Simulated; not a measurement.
# LaMg: the change of pressure and energy above zero pressure cell with volume per atom

All results are calculated. Plane-wave density functional theory, PAW datasets, Gaussian smearing 0.05 eV: one cell with all forces under 0.002 eV/angstrom; stress (xx yy zz yz xz xy) and pressure positive in compression; spin moments; energy counted from the lowest of this functional's runs near zero pressure.

Cell of the first row (space group Pm-3m, No. 221):
```
LaMg
1.0
      3.8572     0.0000     0.0000
      0.0000     3.8572     0.0000
      0.0000     0.0000     3.8572
La Mg
1 1
Direct
  0.00000 0.00000 0.00000
  0.50000 0.50000 0.50000
```

Settings of every row: functional PBEsol; exact exchange fraction 0; fraction rule fixed; exchange screening 0 Å⁻¹; dispersion none; spin treatment none; moment partition spheres; spin axis none; wave cutoff 420 eV; k mesh 8x8x8; SCF start atoms; lower state search light; symmetry use detected.

Atom first moment, atom hubbard u: 0 on all atoms.

Limits: no spin-orbit coupling, which matters for these elements.

```csv
row,volume per atom (Å³),pressure (GPa),energy above zero pressure cell (meV per atom)
1,28.695,1.57,5.41
2,29.293,0.74,1.23
3,29.89,-0.02,0
4,30.488,?,?
5,30.871,-1.12,3.71
6,31.086,-1.34,5.39
7,31.167,-1.42,6.1
```

Question: what pressure and energy above zero pressure cell should row 4 give?

Worked fit of pressure. Take u = (V_r/V)^(2/3) − 1 with V_r = 30.38 Å³ an atom, which is twice the finite (Eulerian) strain; such expansions in the strain, on which the Birch-Murnaghan equation of state is built, carry the rest volume and the bulk modulus. The shown rows have u = 0.03877, 0.02459, 0.0109, -0.01063, -0.0152, -0.01691. Least squares give pressure = −0.59 + 51.11 × u + 119.2 × u² GPa; a straight line predicts inner rows, each left out in turn, worse (root mean square 0.041 against 0.0018 GPa). All shown rows lie on it to the printed digit. The pressure vanishes at u = 0.0112, or V = 29.87 Å³ an atom, and there the bulk modulus at fixed shape and fractions is B = −V dP/dV = (2/3)(1 + u) dP/du = 36.3 GPa. The withheld row has u = -0.00236, so the fit gives −0.59 + 51.11 × (-0.00236) + 119.2 × (-0.00236)² = -0.71 GPa.

The calculation gave -0.71 GPa. The fit meets it to the printed digit.

Worked fit of energy above zero pressure cell. Take u = (V_r/V)^(2/3) − 1 with V_r = 30.38 Å³ an atom, which is twice the finite (Eulerian) strain; such expansions in the strain, on which the Birch-Murnaghan equation of state is built, carry the rest volume and the bulk modulus. The shown rows have u = 0.03877, 0.02459, 0.0109, -0.01063, -0.0152, -0.01691. Least squares give energy above zero pressure cell = 1.012 − 174.06 × u + 7475.1 × u² − 1539 × u³ meV per atom; a parabola predicts inner rows, each left out in turn, worse (root mean square 0.01 against 0.0028 meV per atom). All shown rows lie on it to the printed digit. Its lowest point lies at u = 0.0117, or V = 29.86 Å³ an atom, and the curvature there gives the bulk modulus at fixed shape and fractions, B = (4/9)(1 + u)² E″(u)/V = 36.2 GPa. The withheld row has u = -0.00236, so the fit gives 1.012 − 174.06 × (-0.00236) + 7475.1 × (-0.00236)² − 1539 × (-0.00236)³ = 1.46 meV per atom.

The calculation gave 1.47 meV per atom. The fit lies 0.01 meV per atom (0.16 % of the column's range) below it, one unit of the last digit.

Run times: 7 timed runs behind this (PBEsol single point; inputs of 2 atoms) needed 0.75 to 0.8 s of wall time each (median 0.79 s), on 4 threads of Arm Neoverse V1. Launch command: `dft run input.yaml --threads 4 --pin off --max-ram 6144MiB --backend cpu --events-out ev --progress --plain --runs-dir out`. The hosts were shared with other jobs. The program was a development build.
